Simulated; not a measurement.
Structure search for In3B2As

The calculation used an electronic-structure code, DFT PBE, scalar-relativistic, plane waves, PAW. All cells share a 420 eV cutoff and Γ-centred k meshes spaced at most about 0.3 Å⁻¹ (about 0.25 or finer for metals, 2π included). No spin polarisation.

Formation energies are uncorrected and refer to the elements' standard structures at the same level.

All energies are static (0 K, no zero-point motion). Larger cells and other orderings weren't all tried, so the list isn't exhaustive. The k mesh leaves some 4 meV/atom of noise in the energy of each metallic cell. The reference form of As is held partly by dispersion forces, which this level lacks.

Invented guesses were relaxed alike, and ends that match in structure were merged. ΔE counts from the first row. Coordination counts As or B atoms around In (for each partner element, those within 1.25 times its shortest distance or 1.15 times the sum of covalent radii, where it is the nearest in units of that sum or under 1.3; a plus sign parts groups by distance over the sum of covalent radii; the shortest distance is added where it exceeds 1.18 times the sum of covalent radii; a slash parts the counts of unlike sites). The ends were matched against large subsets of the Crystallography Open Database and the Materials Project, so a missing match doesn't prove that a structure is unreported.

```
#            reached from  type and space group  atoms  Å³/atom         coordination  ΔE (meV/atom)  gap on mesh (eV)  in databases
1    NaFe2O3 type (P-3m1)       P-3m1 (No. 164)      6     18.2                 In 6              0              0.00      no match
2             random cell        R-3m (No. 166)      6     37.1               In 2+2            198              0.00      no match
3  NdGa2Pt3 type (P6/mmm)      P6/mmm (No. 191)      6     20.1                 In 4            200              0.00      no match
4   Sr2AlGa3 type (P-6m2)       P-6m2 (No. 187)      6     21.2  In 2/3/6 from 3.0 Å            281              0.00      no match
5             random cell      P6/mmm (No. 191)      6     19.4               In 2/5            327              0.00      no match
```

The lowest: Space group P-3m1 (No. 164), trigonal, a = 3.702 Å, c = 9.206 Å. In on a site of symmetry 3m is surrounded by 3 B at 2.50 Å and 3 As at 2.89 Å; In on a site of symmetry -3m has 6 B at 2.54 Å; B is surrounded by 6 In at 2.50–2.54 Å; As has 6 In at 2.89 Å. Its energy over the elements is +0.76 eV/atom. The separate elements lie lower, so it is unstable against them. An observed structure of this formula, if there is one, may be missing.

```
In B As
1.0
     3.70188    0.00000    0.00000
    -1.85094    3.20592    0.00000
     0.00000    0.00000    9.20646
In B As
3 2 1
Direct
  0.33333 0.66667 0.71052
  0.66667 0.33333 0.28948
  0.00000 0.00000 0.00000
  0.33333 0.66667 0.14860
  0.66667 0.33333 0.85140
  0.00000 0.00000 0.50000
```

The second: Space group R-3m (No. 166), trigonal, a = 7.606 Å, c = 13.334 Å. In is surrounded by 2 B at 2.20 Å and 2 As at 3.12 Å; around B lie 3 In at 2.20 Å and 1 As at 2.28 Å; As is surrounded by 2 B at 2.28 Å. Counting As or B atoms around In, the first has In 6 and the second has In 2+2. Cells relaxed within their symmetry can be saddle points.

```cif
data_structure
_symmetry_space_group_name_H-M 'R-3m:H'
_symmetry_Int_Tables_number 166
_cell_length_a 7.6062
_cell_length_b 7.6062
_cell_length_c 13.3345
_cell_angle_alpha 90.000
_cell_angle_beta 90.000
_cell_angle_gamma 120.000
_cell_volume 668.10
loop_
_atom_site_label
_atom_site_type_symbol
_atom_site_symmetry_multiplicity
_atom_site_Wyckoff_symbol
_atom_site_fract_x
_atom_site_fract_y
_atom_site_fract_z
_atom_site_occupancy
In1 In 9 e 0.16667 0.33333 0.33333 1
B1 B 6 c 0.33333 0.66667 0.99577 1
As1 As 3 b 0.33333 0.66667 0.16667 1
```

Some structure types and database cells were kept out of the candidates from the start, so a known form may be missing.
